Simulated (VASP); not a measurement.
A run of VASP 6.6.1 is set up as follows.

INCAR

```
  PREC = Accurate
  ENCUT = 520
  EDIFF = 1E-7
  ISMEAR = -1
  SIGMA = 0.02
  LREAL = F
  LASPH = T
  NELM = 100
  ALGO = Normal
  ISIF = 2
  LWAVE = F
  LCHARG = F
  GGA = PE
  NBANDS = 16
```

Contents of KPOINTS:

```
Automatic mesh
0
Gamma
  12 12 4
```

File POSCAR:

```
BeSe
1.0
    3.5159180924      0.0000000000      0.0000000000
   -1.7579590462      3.0448743856      0.0000000000
    0.0000000000      0.0000000000      7.1015861511
Be Se
2 2
Direct
    0.3333333333      0.6666666667      0.2500000000
    0.6666666667      0.3333333333      0.7500000000
    0.6666666667      0.3333333333      0.2500000000
    0.3333333333      0.6666666667      0.7500000000
```

Potentials or basis: VASP PAW PBE potentials, release 64 (Be, Se).

The run is started by

```sh
$ cat potpaw_PBE.64/Be/POTCAR potpaw_PBE.64/Se/POTCAR > POTCAR
$ mpirun -np 1 vasp_std > vasp.out
```

(1) What does it give for the pressure?

(2) Estimate the band gap on the k mesh.

## Answers

(1) 10.4 GPa.

(2) 3.28 eV, indirect (least direct gap 3.55 eV).

Caveat: this functional lacks dispersion, which binds the layers, so the pressure and a relaxed spacing across them are unreliable.

The PBE single point behind this (4 atoms in its input) took 29 s on one MPI rank of Intel Xeon 6975P-C (Granite Rapids). The host was shared with other jobs, which can slow a run.
